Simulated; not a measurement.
**Hf5TiN6: computed properties**

Level of theory: DFT PBE, scalar-relativistic, plane waves, PAW.

Settings: cutoff 420 eV, Γ-centred mesh 12×12×8 on the computed 12-atom cell, Gaussian smearing of 0.10 eV; no spin polarisation.

The structure is relaxed at this level of theory with its symmetry kept, and needn't be the ground state of this composition.

```yaml
crystal:
  lattice:
    - [5.41898, 0.00000, 0.00000]
    - [-2.70949, 4.69298, 0.00000]
    - [0.00000, 0.00000, 5.40777]
  atoms:
    - { symbol: Hf, position: [0.33333, 0.66667, 0.50000] }
    - { symbol: Hf, position: [0.66667, 0.33333, 0.50000] }
    - { symbol: Hf, position: [0.00000, 0.66903, 0.00000] }
    - { symbol: Hf, position: [0.66903, 0.00000, 0.00000] }
    - { symbol: Hf, position: [0.33097, 0.33097, 0.00000] }
    - { symbol: Ti, position: [0.00000, 0.00000, 0.50000] }
    - { symbol: N, position: [0.00000, 0.33048, 0.74752] }
    - { symbol: N, position: [0.66952, 0.66952, 0.74752] }
    - { symbol: N, position: [0.33048, 0.00000, 0.74752] }
    - { symbol: N, position: [0.00000, 0.33048, 0.25248] }
    - { symbol: N, position: [0.66952, 0.66952, 0.25248] }
    - { symbol: N, position: [0.33048, 0.00000, 0.25248] }
```

Formation energy from the elements' standard states (uncorrected)?

-1.615 eV/atom.

Kohn–Sham band gap?

none (metal).

Density of states at the Fermi level?

3.4 states/eV per cell.

Orbital (Löwdin) character within 0.5 eV of the Fermi level?

Hf 5d 54 %, Ti 3d 26 %, N 2p 15 %.

Spin-orbit coupling is left out, which matters for the bands of heavy elements.

A magnetic start lost its moments in a first run, so spin was left out; other magnetic orders weren't tried.

The cell was found from a structure generator's guess, not taken from experiment. Löwdin shares on free-atom orbitals overweight diffuse shells.

Wall-clock times with 12 atoms in the input, where recorded: PBE single point (2 runs), 46 s to 5.2 min each; PBE cell relaxation, 6.8 min. They ran on one thread of Intel Xeon 6975P-C (Granite Rapids). Launch command: `dft run input.yaml --threads 1 --pin off --max-ram 2560MiB --backend cpu --events-out ev --progress --plain --runs-dir out`. This isn't a like-for-like benchmark. The hosts were shared, so the times are rough. The program was a development build.
